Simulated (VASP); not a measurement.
# GeH (P-3m1) in VASP: notebook

The runs below take GeH through relaxation of cell and atoms, with PBE+D3(BJ), PBE, PBE+TS, optB86b-vdW.

Everything below comes from runs of VASP 6.6.1. Logs are shortened: lines on timing, memory, paths and dates and some standing lists are left out, and cuts for length are marked.

## Step 1: The crystal as given

The structure is trigonal, space group P-3m1 (No. 164). The conventional cell has a = 3.970 Å, b = 3.970 Å, c = 5.540 Å, α = 90.00°, β = 90.00°, γ = 120.00°. Ge (site symmetry 3m) has 1 H at 1.56 Å as nearest neighbours. Around H (site symmetry 3m) lie 1 Ge at 1.56 Å.

Measurements of this composition are mostly on another form, of space group No. 186.

## Step 2: Relaxation of cell and atoms, PBE+D3(BJ)

INCAR reads:

```
ALGO     = Fast           # electronic algorithm
EDIFF    = 1E-6           # SCF threshold, eV
EDIFFG   = -0.02          # ionic threshold
ENCUT    = 600            # plane-wave cutoff, eV
GGA      = PE             # functional
IBRION   = 2              # ionic algorithm
ISIF     = 3              # what is computed and relaxed
ISMEAR   = 0              # smearing method
IVDW     = 12             # dispersion correction
LASPH    = T              # aspherical terms in the spheres
LCHARG   = F              # write CHGCAR
LREAL    = F              # projectors in reciprocal space
LWAVE    = F              # write WAVECAR
NELM     = 60             # most SCF steps
NSW      = 60             # ionic steps
PREC     = Accurate       # precision mode
SIGMA    = 0.05           # smearing width, eV
```

KPOINTS reads:

```
k-points
0
Gamma
  9 9 6
```

POSCAR reads:

```
GeH
1.0
    3.9700000000      0.0000000000      0.0000000000
   -1.9850000000      3.4381208530      0.0000000000
    0.0000000000      0.0000000000      5.5400000000
Ge H
2 2
Direct
    0.3333333333      0.6666666667      0.5667870036
    0.6666666667      0.3333333333      0.4332129964
    0.3333333333      0.6666666667      0.8483754513
    0.6666666667      0.3333333333      0.1516245487
```

Potentials or basis: VASP PAW PBE potentials, release 64 (Ge_d, H).

On the command line:

```bash
cat potpaw_PBE.64/Ge_d/POTCAR potpaw_PBE.64/H/POTCAR > POTCAR
mpirun -np 1 vasp_std > vasp.out
```

OUTCAR:

```text
EDIFF = 1E-6
   EDIFFG = -0.02
   ENCUT = 600
   GGA = PE
   IBRION = 2
   ISIF = 3
   ISMEAR = 0
   IVDW = 12
   LASPH = T
   LREAL = F
   NELM = 60
   NSW = 60
   PREC = Accurate
 IVDW          = 12

 ion  position               nearest neighbor table
   1  0.333  0.667  0.567-   3 1.56   2 2.41   2 2.41   2 2.41
   2  0.667  0.333  0.433-   4 1.56   1 2.41   1 2.41   1 2.41
   3  0.333  0.667  0.848-   1 1.56
   4  0.667  0.333  0.152-   2 1.56

  LATTYP: Found a hexagonal cell.
 ALAT       =     3.9700000000
 C/A-ratio  =     1.3954659950

  Lattice vectors:

 A1 = (   3.9700000000,   0.0000000000,   0.0000000000)
 A2 = (  -1.9850000000,   3.4381208530,   0.0000000000)
 A3 = (   0.0000000000,   0.0000000000,   5.5400000000)

Analysis of symmetry for initial positions (statically):
=====================================================================
 Subroutine PRICEL returns:
 Original cell was already a primitive cell.

 Routine SETGRP: Setting up the symmetry group for a
 hexagonal supercell.

 Subroutine GETGRP returns: Found 12 space group operations
 (whereof 12 operations were pure point group operations)
 out of a pool of 24 trial point group operations.

The static configuration has the point symmetry D_3d.

Analysis of symmetry for dynamics (positions and initial velocities):
=====================================================================
 Subroutine PRICEL returns:
 Original cell was already a primitive cell.

 Routine SETGRP: Setting up the symmetry group for a
 hexagonal supercell.

 Subroutine GETGRP returns: Found 12 space group operations
 (whereof 12 operations were pure point group operations)
 out of a pool of 24 trial point group operations.

The dynamic configuration has the point symmetry D_3d.

 Subroutine INISYM returns: Found 12 space group operations
 (whereof 12 operations are pure point group operations),
 and found     1 'primitive' translations

----------------------------------------------------------------------------------------

                                     Primitive cell

  volume of cell :      75.6173

  direct lattice vectors                    reciprocal lattice vectors
     3.970000000  0.000000000  0.000000000     0.251889169  0.145428279  0.000000000
    -1.985000000  3.438120853  0.000000000     0.000000000  0.290856559  0.000000000
     0.000000000  0.000000000  5.540000000     0.000000000  0.000000000  0.180505415

  length of vectors
     3.970000000  3.970000000  5.540000000     0.290856559  0.290856559  0.180505415

  position of ions in fractional coordinates (direct lattice)
     0.333333333  0.666666667  0.566787004
     0.666666667  0.333333333  0.433212996
     0.333333333  0.666666667  0.848375451
     0.666666667  0.333333333  0.151624549

  ion indices of the primitive-cell ions
   primitive index   ion index
                 1           1
                 2           2
                 3           3
                 4           4

----------------------------------------------------------------------------------------

 KPOINTS: k-points

Automatic generation of k-mesh.
 Grid dimensions read from file:
 generate k-points for:    9    9    6

 Generating k-lattice:

  Cartesian coordinates                     Fractional coordinates (reciprocal lattice)
     0.027987685  0.016158698  0.000000000     0.111111111  0.000000000  0.000000000
     0.000000000  0.032317395  0.000000000     0.000000000  0.111111111  0.000000000
     0.000000000  0.000000000  0.030084236     0.000000000  0.000000000  0.166666667

  Length of vectors
     0.032317395  0.032317395  0.030084236

  Shift w.r.t. Gamma in fractional coordinates (k-lattice)
     0.000000000  0.000000000  0.000000000

 Subroutine IBZKPT returns following result:
 ===========================================

 Found     62 irreducible k-points:

 Following reciprocal coordinates:
            Coordinates               Weight
  0.000000  0.000000  0.000000      1.000000
  0.111111  0.000000  0.000000      6.000000
  0.222222  0.000000  0.000000      6.000000
  0.333333  0.000000  0.000000      6.000000
  0.444444  0.000000  0.000000      6.000000
  0.111111  0.111111  0.000000      6.000000
[... 16 lines left out ...]
  0.222222  0.111111  0.166667     12.000000
 -0.111111  0.333333  0.166667     12.000000
 [... further k-points ...]
   k-points           NKPTS =     62   k-points in BZ     NKDIM =     62   number of bands    NBANDS=     19
   number of dos      NEDOS =    301   number of ions     NIONS =      4
   total plane-waves  NPLWV =  49152
   dimension x,y,z NGX =    32 NGY =   32 NGZ =   48
   dimension x,y,z NGXF=    64 NGYF=   64 NGZF=   96
   ions per type =               2   2
   NGX,Y,Z   is equivalent  to a cutoff of  13.40, 13.40, 14.40 a.u.
   NGXF,Y,Z  is equivalent  to a cutoff of  26.80, 26.80, 28.81 a.u.
 SYSTEM =  unknown system
   PREC   = accura    normal or accurate (medium, high low for compatibility)
   ISTART =      0    job   : 0-new  1-cont  2-samecut
   ICHARG =      2    charge: 1-file 2-atom 10-const
   ISPIN  =      1    spin polarized calculation?
   LNONCOLLINEAR =      F non collinear calculations
   LSORBIT =      F    spin-orbit coupling
   LASPH  =      T    aspherical Exc in radial PAW
   ENCUT  =  600.0 eV  44.10 Ry    6.64 a.u.   7.93  7.93 11.06*2*pi/ulx,y,z
   NELM   =     60;   NELMIN=  2; NELMDL= -5     # of ELM steps
   EDIFF  = 0.1E-05   stopping-criterion for ELM
   LREAL  =      F    real-space projection
   EDIFFG = -.2E-01   stopping-criterion for IOM
   NSW    =     60    number of steps for IOM
   IBRION =      2    ionic relax: 0-MD 1-quasi-New 2-CG
   NFREE  =      1    steps in history (QN), initial steepest desc. (CG)
   ISIF   =      3    stress and relaxation
   ISYM   =      2    0-nonsym 1-usesym 2-fastsym
   POTIM  = 0.5000    time-step for ionic-motion
   TEBEG  =    0.0;   TEEND  =   0.0 temperature during run
   PSTRESS=    0.0 pullay stress
   NELECT =      30.0000    total number of electrons
   NUPDOWN=      -1.0000    fix difference up-down
   EMIN   =  10.00;   EMAX   =-10.00  energy-range for DOS
   EFERMI =   0.00;   METHOD = LEGACY
   ISMEAR =     0;   SIGMA  =   0.05  broadening in eV -4-tet -1-fermi 0-gaus
   EFERMI_NEDOS =   21; number of points for ismear=-14 and -15
   IALGO  =     68    algorithm
   IMIX   =      4    mixing-type and parameters
     AMIX     =   0.40;   BMIX     =  1.00
     AMIX_MAG =   1.60;   BMIX_MAG =  1.00
  volume/ion in A,a.u.               =      18.90       127.57
  Fermi-wavevector in a.u.,A,eV,Ry     =   1.202933  2.273214 19.688281  1.447048
  Thomas-Fermi vector in A             =   2.338701
   LORBIT       =      0    0 simple, 1 ext, 2 COOP (PROOUT), +10 PAW based schemes
   GGA     = PE    functional components
   LHFCALC =     F    Hartree Fock is set to
   AEXX    =    0.0000 exact exchange contribution
   IVDW    =    12    specifies the selected vdW correction
   LEPSILON=     F    determine dielectric tensor
   LRPA    =     F    only Hartree local field effects (RPA)
 conjugate gradient relaxation of ions
 non-spin polarized calculation
 RMM-DIIS sequential band-by-band and
 Gauss-broadening in eV      SIGMA  =   0.05
  energy-cutoff  :      600.00
  volume of cell :       75.62
 maximum number of plane-waves:      2562
   NGX = 15   NGY = 15   NGZ = 23

--------------------------------------- Ionic step        1  -------------------------------------------

 number of electron      29.9999993 magnetization

 Free energy of the ion-electron system (eV)
  ---------------------------------------------------
  ext. energy  EPLUGINS =         0.00000000
  ---------------------------------------------------
  free energy    TOTEN  =       -15.37664991 eV

  energy without entropy =      -15.37664991  energy(sigma->0) =      -15.37664991

------------------------ aborting loop because EDIFF is reached ----------------------------------------

 Edisp (eV)   -0.47910

 E8    (eV) :    -0.1888

  FORCE on cell =-STRESS in cart. coord.  units (eV):
  Direction    XX          YY          ZZ          XY          YZ          ZX
  --------------------------------------------------------------------------------------
  -------------------------------------------------------------------------------------
  Total       1.10137     1.10137    -0.76881     0.00000     0.00000     0.00000
  in kB      23.33581    23.33581   -16.28950     0.00000     0.00000     0.00000
  external pressure =       10.13 kB  Pullay stress =        0.00 kB
[... 103 lines left out ...]
  FREE ENERGIE OF THE ION-ELECTRON SYSTEM (eV)
  ---------------------------------------------------
  free  energy   TOTEN  =       -15.8720951503 eV

  energy  without entropy=      -15.8720951503  energy(sigma->0) =      -15.87209515

[... ionic steps 4 to 26 ...]

--------------------------------------- Ionic step       27  -------------------------------------------

 number of electron      29.9999999 magnetization

------------------------ aborting loop because EDIFF is reached ----------------------------------------

 Edisp (eV)   -0.54898

 E8    (eV) :    -0.2174
[... 73 lines left out ...]
  energy  without entropy=      -15.9122946219  energy(sigma->0) =      -15.91229462

--------------------------------------- Ionic step       29  -------------------------------------------

 number of electron      29.9999996 magnetization

 Free energy of the ion-electron system (eV)
  ---------------------------------------------------
  ext. energy  EPLUGINS =         0.00000000
  ---------------------------------------------------
  free energy    TOTEN  =       -15.36209798 eV

  energy without entropy =      -15.36209798  energy(sigma->0) =      -15.36209798

 E-fermi :   1.9617     XC(G=0):  -8.4709

 val. band max:        1.7498588622   @ k =   0.0000   0.0000   0.5000
 cond. band min:       2.5387241827   @ k =   0.0000   0.0000   0.5000
 fundamental gap:      0.7888653206
 Fermi energy:         1.9616642909

 k-point     1 :       0.0000    0.0000    0.0000
  band No.  band energies     occupation
      1     -22.2896      2.00000
      2     -22.2896      2.00000
      3     -22.2187      2.00000
      4     -22.2187      2.00000
      5     -22.1930      2.00000
      6     -22.1402      2.00000
[... 11 lines left out ...]
     18       5.8001      0.00000
     19       6.7329      0.00000
[... 489 lines left out ...]
      3     -22.2227      2.00000
      4     -22.1874      2.00000
      5     -22.1755      2.00000
      6     -22.1238      2.00000
[... 11 lines left out ...]
     18       6.8890      0.00000
     19       7.6790      0.00000

 [... further k-points ...]

------------------------ aborting loop because EDIFF is reached ----------------------------------------

 Edisp (eV)   -0.55035

 E8    (eV) :    -0.2179

  FORCE on cell =-STRESS in cart. coord.  units (eV):
  Direction    XX          YY          ZZ          XY          YZ          ZX
  --------------------------------------------------------------------------------------
  -------------------------------------------------------------------------------------
  Total       0.02108     0.02108     0.00537    -0.00000     0.00000    -0.00000
  in kB       0.50030     0.50030     0.12744    -0.00000     0.00000    -0.00000
  external pressure =        0.38 kB  Pullay stress =        0.00 kB
[... 19 lines left out ...]
  FREE ENERGIE OF THE ION-ELECTRON SYSTEM (eV)
  ---------------------------------------------------
  free  energy   TOTEN  =       -15.9124522765 eV

  energy  without entropy=      -15.9124522765  energy(sigma->0) =      -15.91245228

 reached required accuracy - stopping structural energy minimisation
```

It took 16 min on 1 thread of Intel Xeon Platinum 8488C (Sapphire Rapids), shared host; peak memory 0.29 GiB.

What came out:

```yaml
Free_energy: -15.9125 eV
Relaxed_volume: 16.88 Å³/atom
Relaxed_cell: a = 4.049 Å, b = 4.049 Å, c = 4.756 Å, α = 90.00°, β = 90.00°, γ = 120.00°
Space_group_after_relaxing_to_0.05_Å: P-3m1 (No. 164)
Energy_gained_by_relaxing: 14.2 meV/atom
Ionic_steps: 29
Pressure_after_relaxing: 0.0 GPa
Largest_force_after_relaxing: 0.018 eV/Å
Band_gap_on_the_k_mesh: 0.79 eV, direct
Dispersion_energy_per_atom: -0.138 eV
```

Forces in eV/Å, atoms in the order of the input:
```
Ge   0.000  0.000  0.018
Ge   0.000  0.000 -0.018
H    0.000  0.000 -0.013
H    0.000  0.000  0.013
```

The path:
```tsv
step	energy change (eV)	largest force (eV/Å)	pressure (GPa)	volume (Å³)
1	0.0000	0.4048	1.01	75.62
2	-0.0085	0.5761	0.74	76.92
3	-0.0163	0.1869	0.74	76.39
4	-0.0219	0.0393	-0.31	77.51
5	-0.0219	0.0415	-0.15	77.51
6	-0.0232	0.0578	-0.04	77.40
7	-0.0243	0.0978	-0.07	77.24
8	-0.0245	0.1806	0.03	76.93
9	-0.0247	0.1468	-0.07	77.06
10	-0.0254	0.1111	0.07	76.95
11	-0.0259	0.1624	-0.07	76.75
12	-0.0266	0.1586	-0.07	76.62
13	-0.0288	0.1583	-0.15	76.25
14	-0.0330	0.1546	-0.27	75.49
15	-0.0400	0.1351	-0.46	73.96
16	-0.0469	0.1148	-0.50	70.84
17	-0.0499	0.0955	-0.42	70.23
18	-0.0514	0.1347	-0.42	69.81
19	-0.0529	0.2114	-0.52	68.97
20	-0.0508	0.3499	-0.44	67.31
21	-0.0531	0.2514	-0.59	68.53
22	-0.0555	0.1343	0.20	67.52
23	-0.0554	0.1508	-0.11	67.60
24	-0.0555	0.1353	-0.12	67.54
25	-0.0559	0.0663	-0.09	67.72
26	-0.0560	0.0611	-0.14	67.74
27	-0.0562	0.0463	-0.06	67.67
28	-0.0565	0.0289	0.18	67.45
29	-0.0567	0.0180	0.04	67.51
```

Final structure:
```
Ge H
1.0
     4.04858    0.00000    0.00000
    -2.02429    3.50617    0.00000
     0.00000    0.00000    4.75599
Ge H
2 2
Direct
  0.33333 0.66667 0.57632
  0.66667 0.33333 0.42368
  0.33333 0.66667 0.90126
  0.66667 0.33333 0.09874
```

Caveat: an odd mesh through Γ misses points on the zone boundary, where band edges often lie.

## Step 3: Relaxation of cell and atoms, PBE

INCAR reads:

```
  PREC = Accurate
  ENCUT = 600
  EDIFF = 1E-6
  ISMEAR = 0
  SIGMA = 0.05
  LREAL = F
  LASPH = T
  NELM = 80
  ALGO = Normal
  ISIF = 3
  LWAVE = F
  LCHARG = F
  GGA = PE
  IBRION = 2
  NSW = 40
  EDIFFG = -0.02
```

KPOINTS reads:

```
regular mesh
0
Gamma
  9 9 6
```

POSCAR is that of step 2.

Potentials or basis: VASP PAW PBE potentials, release 64 (Ge_d, H).

On the command line:

```bash
cat potpaw_PBE.64/Ge_d/POTCAR potpaw_PBE.64/H/POTCAR > POTCAR
mpirun -np 1 vasp_std > vasp.out
```

Run time: 15 min. Hardware: 1 thread of Intel Xeon Platinum 8488C (Sapphire Rapids), shared host; peak memory 0.27 GiB.

Results (log left out):

* Free energy: -15.4196 eV
* Relaxed volume: 20.30 Å³/atom
* Relaxed cell: a = 4.070 Å, b = 4.070 Å, c = 5.660 Å, α = 90.00°, β = 90.00°, γ = 120.00°
* Space group after relaxing (to 0.05 Å): P-3m1 (No. 164)
* Energy gained by relaxing: 10.7 meV/atom
* Ionic steps: 36
* Pressure after relaxing: 0.0 GPa
* Largest force after relaxing: 0.006 eV/Å
* Band gap on the k mesh: 0.84 eV, direct

Forces in eV/Å, atoms in the order of the input:
```
Ge   0.000  0.000  0.001
Ge   0.000  0.000 -0.001
H    0.000  0.000 -0.006
H    0.000  0.000  0.006
```

Step by step:
```tsv
step	energy change (eV)	largest force (eV/Å)	pressure (GPa)	volume (Å³)
1	0.0000	0.3995	2.10	75.62
2	-0.0282	0.5347	0.81	78.35
3	-0.0310	0.3118	1.01	77.70
4	-0.0380	0.1670	-0.33	79.74
5	-0.0388	0.0883	-0.07	79.26
6	-0.0402	0.0564	-0.02	79.43
7	-0.0406	0.0579	-0.01	79.62
8	-0.0406	0.0567	-0.12	79.68
9	-0.0407	0.0318	-0.04	79.65
10	-0.0407	0.0336	-0.11	79.65
11	-0.0409	0.0281	0.07	79.51
12	-0.0409	0.0251	0.02	79.52
13	-0.0410	0.0141	0.03	79.53
14	-0.0410	0.0159	0.04	79.53
15	-0.0410	0.0184	0.02	79.55
16	-0.0411	0.0266	0.04	79.62
17	-0.0412	0.0446	0.01	79.75
18	-0.0413	0.0313	0.02	79.80
19	-0.0414	0.0384	0.02	79.82
20	-0.0414	0.0522	0.02	79.86
21	-0.0414	0.0496	-0.14	79.89
22	-0.0414	0.0489	-0.02	79.89
23	-0.0415	0.0483	-0.02	79.90
24	-0.0415	0.0465	-0.08	79.92
25	-0.0416	0.0430	0.08	79.97
26	-0.0417	0.0357	0.08	80.05
27	-0.0420	0.0360	0.12	80.21
28	-0.0422	0.0505	0.32	80.54
29	-0.0423	0.0480	0.22	80.68
30	-0.0424	0.0440	0.20	80.83
31	-0.0426	0.0352	0.11	81.12
32	-0.0427	0.0323	0.16	81.13
33	-0.0429	0.0307	0.12	81.16
34	-0.0428	0.0521	-0.07	81.23
35	-0.0429	0.0289	0.02	81.18
36	-0.0429	0.0057	0.01	81.20
```

Final structure:
```
Ge H
1.0
     4.07016    0.00000    0.00000
    -2.03508    3.52486    0.00000
     0.00000    0.00000    5.66001
Ge H
2 2
Direct
  0.33333 0.66667 0.56480
  0.66667 0.33333 0.43520
  0.33333 0.66667 0.83863
  0.66667 0.33333 0.16137
```

Levels at points of the mesh, in eV from the valence-band top:
```
           k point  band 12  band 13  band 14  band 15  band 16  band 17  band 18  band 19
(0.00, 0.00, 0.00)    -5.92    -2.93    -0.02    -0.02     1.16     4.12     4.12     5.35
(0.00, 0.00, 0.50)    -6.47    -1.90     0.00     0.00     0.84     4.14     4.14     4.16
```

Caveat: an odd mesh through Γ misses points on the zone boundary, where band edges often lie. PBE gaps usually lie below the measured ones, often by a third to a half.

(Part 1 of 2 ends here.)
